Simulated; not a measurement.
# Ge: from a guess to a relaxed structure, part 2 of 2

Where does this trial cell of Ge go when cell and atoms are let free?

DFT PBE, scalar-relativistic, plane waves, PAW.

**5. What came out**

What follows sums up all 2 parts. Changes of volume or cell count from the first structure of part 1.

```
                              quantity                                                                      value
symmetry at the end (tolerance 0.05 Å)                                             space group P4_2/mmc (No. 131)
                     conventional cell  a = 3.736 Å, b = 3.736 Å, c = 6.980 Å, α = 90.00°, β = 90.00°, γ = 90.00°
                                volume                                                              24.36 Å³/atom
        energy over the standard state                                                              +0.45 eV/atom
                       gap on the mesh                                                               none (metal)
```

**Reading.** The space group P4_2/mmc (No. 131) is kept, and the volume per atom grows by 18.3 % from the first guess. It lies above the element's standard state, so it is metastable at best. No finished test with a distortion of lower symmetry is shown, so the end may be a saddle point.

Wall time of the runs with 4 atoms in the input, where recorded: PBE single point, 4.2 s; PBE cell relaxation (2 runs), 26 to 92 s each. They ran on one thread of Arm Neoverse V1. Launch command: `dft run input.yaml --threads 1 --pin off --max-ram 2560MiB --backend cpu --events-out ev --progress --plain --runs-dir out`. Each time covers all that its run computed. The hosts were shared, and the program was a development build.
